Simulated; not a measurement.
# Structures of HfB3: which is lowest?

Plane-wave DFT with scalar-relativistic PAW potentials, cutoff 420 eV, Γ-centred meshes chosen by cell and gap, Gaussian smearing with energies taken to zero width. Every cell was relaxed (cell and atoms) in a run of its own, within the symmetry of its start. Functional: PBE.

Relaxed structures (starts from databases or built by putting these elements on another compound's sites):
A. Pm-3m, 4 atoms in the computed cell, a = 3.392 Å; sites (symmetry × multiplicity) Hf m-3m × 1, B 4/mm.m × 3; start: built
B. I4/mmm, 4 atoms in the computed cell, a = 3.229 Å, c = 7.696 Å; sites (symmetry × multiplicity) Hf 4/mmm × 2, B -4m2 × 4 + 4/mmm × 2; start: built
C. Pm-3n, 8 atoms in the computed cell, a = 4.348 Å; sites (symmetry × multiplicity) Hf m-3. × 2, B -4m.2 × 6; start: built
D. R-3c, 8 atoms in the computed cell, a = 5.300 Å, c = 10.000 Å; sites (symmetry × multiplicity) Hf -3. × 6, B .2 × 18; start: built

Question: Rank them by energy. Could pressure change the order?

Answer:
| structure | group | E − E(lowest) (meV/atom) | V (Å³/atom) | gap on mesh (eV) |
| --- | --- | --- | --- | --- |
| D | R-3c | 0.0 | 10.14 | 0.00 |
| A | Pm-3m | 106 | 9.75 | 0.00 |
| B | I4/mmm | 165 | 10.03 | 0.00 |
| C | Pm-3n | 509 | 10.27 | 0.00 |

D is lowest, 106 meV/atom under A. A is denser by 0.38 Å³/atom, so pressure favours it: ΔE/ΔV, with ΔE in eV and 1 eV/Å³ = 160.2 GPa, gives about 44 GPa for equal enthalpy if both cells were rigid; at such pressures compression changes ΔV much, so this is a scale only. Other structures may lie lower than all of these, and vibrations aren't counted.

Spin-orbit coupling is left out, which matters for the bands of heavy elements.

Run times: 4 timed runs behind this (PBE cell relaxation; inputs of 4 to 8 atoms) took 20 s to 2.3 min of wall time each, on one thread of Intel Xeon Platinum 8375C (Ice Lake), where recorded. Launch command of the longest: `dft run input.yaml --threads 1 --pin off --max-ram 2560MiB --backend cpu --events-out ev --progress --plain --runs-dir out`. Some hosts were shared, so the times are rough. The program was a development build.
